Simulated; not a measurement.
Input

```yaml
crystal:
  lattice:
    - [0.0, 2.9303567946, 2.9303567946]
    - [2.9303567946, 0.0, 2.9303567946]
    - [2.9303567946, 2.9303567946, 0.0]
  atoms:
    - { symbol: Nb, position: [0.125, 0.125, 0.125] }
    - { symbol: Nb, position: [0.875, 0.875, 0.875] }
hamiltonian:
  xc: r2scan
  pseudopotentials:
    kind: paw
    paw:
      Nb: "pseudopotentials/Nb.paw"
basis:
  ecutwfc: 500
  fft_grid_basis: typed
kpoints:
  mp_grid: { grid: [15, 15, 15], shift: [0, 0, 0] }
magnetization:
  spin_polarized: false
scf:
  occupations: { method: fermi_dirac, width: 0.1 }
```

Terminal output

```
Engine: dft, x86_64-unknown-linux-gnu
Pseudopotentials: kind: paw
Pseudopotential: Nb, paw, valence charge 13, recommended cutoff 500 eV (meta_gga) 
Functional definition: r2SCAN
  parameter k0 = 0.174
  parameter k1 = 0.065
  parameter a1 = 4.9479
  exchange = r2scan_x(k0 = k0, k1 = k1, a1 = a1)
  correlation = r2scan_c
Crystal: 2 atoms, lattice volume = 50.326 Å³
Basis set: ecut = 500 eV, 1243 PW (Γ), exchange–correlation on 128×128×128 points (64 copies of the dense FFT grid, shifted against one another)
Bands: 17, of which v1, the nominal top of the filled ones, is band 13 counted from 1 (12 counted from 0)
Symmetry: 48 space group operations
Space group: Fd-3m (ITA 227), of the structure as read, at distance tolerance 3.7e-5 Å
k-points: 120 of 3375
Non-local potential: Nb, projectors of the file, l = 0: 3, l = 1: 2, l = 2: 2, l = 3: 1
PAW form: soft (Blöchl's): semilocal exchange-correlation on the pseudo side does not see the compensation charge
PAW frozen core: Nb, regenerated for the run's functional (the file was generated under x = pbe(κ = 0.804, μ = 0.2195149727645171), c = pbe(β = 0.06672455060314922))
PAW one-centre angular grid: Nb, 590 points (default); XC on 160 Gauss nodes
Initial density: superposition of atomic densities (neutral atoms: chi_scale 0, normalization atom), corrected by the library's trained network
Initial wavefunctions: pseudopotential atomic-orbital guess
Functional: x = r2scan, c = r2scan; τ floored in thin density (d = 2e-4 eV/Å³)
SCF iter   1: F=—  HF=-9121.960667 eV  |F-HF|=—  |Δ(HF+E_count)|=         —  Δρ=9.62e-3  dr2=1.79e-2  dr2_τ=1.66e-2  ethr=1.77e-3  ⟨swp⟩=5.1  Hψ=9636  notcnv=0
SCF iter   2: F=—  HF=-9121.963996 eV  |F-HF|=—  |Δ(HF+E_count)|=   3.33e-3  Δρ=5.20e-3  dr2=5.18e-3  dr2_τ=3.74e-4  ethr=6.90e-5  ⟨swp⟩=2.4  Hψ=4219  notcnv=0
SCF iter   3: F=—  HF=-9121.965472 eV  |F-HF|=—  |Δ(HF+E_count)|=   1.48e-3  Δρ=6.80e-4  dr2=2.59e-4  dr2_τ=2.17e-5  ethr=1.99e-5  ⟨swp⟩=2.4  Hψ=3283  notcnv=0
SCF iter   4: F=—  HF=-9121.965836 eV  |F-HF|=—  |Δ(HF+E_count)|=   3.65e-4  Δρ=2.61e-4  dr2=6.18e-5  dr2_τ=6.35e-7  ethr=9.96e-7  ⟨swp⟩=2.0  Hψ=2682  notcnv=0
SCF iter   5: F=—  HF=-9121.965899 eV  |F-HF|=—  |Δ(HF+E_count)|=   6.28e-5  Δρ=5.41e-5  dr2=1.33e-6  dr2_τ=1.61e-7  ethr=2.38e-7  ⟨swp⟩=2.4  Hψ=3253  notcnv=0
SCF iter   6: F=—  HF=-9121.965901 eV  |F-HF|=—  |Δ(HF+E_count)|=   1.29e-6  Δρ=1.62e-5  dr2=1.17e-7  dr2_τ=6.17e-9  ethr=5.11e-9  ⟨swp⟩=2.7  Hψ=3721  notcnv=0
SCF iter   7: F=-9121.965901 eV  HF=-9121.965901 eV  |F-HF|=1.06e-8  |Δ(HF+E_count)|=   2.50e-7  Δρ=2.91e-6  dr2=2.60e-9  dr2_τ=1.22e-10  ethr=3.85e-10  ⟨swp⟩=2.9  Hψ=4251  notcnv=0
SCF 1 converged in 7 iterations: F = -9121.965901 eV  dr2 = 2.60e-9
SCF converged after 7 iterations
Free energy (F): -9121.965901 eV
Harris-Foulkes:  -9121.965901 eV  (|F-HF|=1.06e-8)
Internal energy: -9121.861049 eV  (E = F + TS)
E sigma→0 (E₀):  -9121.913475 eV
Entropy (-TS):   -0.104852 eV (-52.426 meV/atom)
Fermi energy:    11.711644 eV
--- Per-component energies (eV) ---
  E_band       = -310.227110
  E_kinetic    = 790.505228
  E_local      = -2119.725545  (includes V_loc(G=0)·N_el)
  E_nonlocal   = 248.773835
  E_hartree    = 715.033192
  E_xc         = -335.858994
  E_vxc        = -469.353165  (∫ρ·V_xc dr)
  E_paw        = -6183.447453  (= ΣΔE_a)
  E_vpaw       = -220.768173  (= ΣTr[D̂ρ^β])
  E_aug_tail   = 0.000008  (compensation charges beyond the density's cutoff)
  E_vtau       = 30.274076  (kinetic-family band-sum trace: ∫τ·v_τ [+ j·A + Jᵃ·Aᵃ] dr)
  E_ewald      = -2236.756459
  E_core_change = -0.384861  (= ΣΔE_core)
  E_smearing   = -0.104852  (= −TS)
  E_closure    = 0.000000  (closes the sum)
  Σ components = -9121.965901   (vs F -9121.965901, Δ=0.00e0)
```

Command:

```sh
dft run input.yaml --threads 1 --pin off --max-ram 3584MiB --backend cpu --events-out ev --progress --plain --runs-dir out
```

On 1 thread of Intel(R) Xeon(R) Platinum 8259CL CPU @ 2.50GHz (Skylake/Cascade Lake) (shared host) this took about 13 s of wall time and 13 s of CPU time.
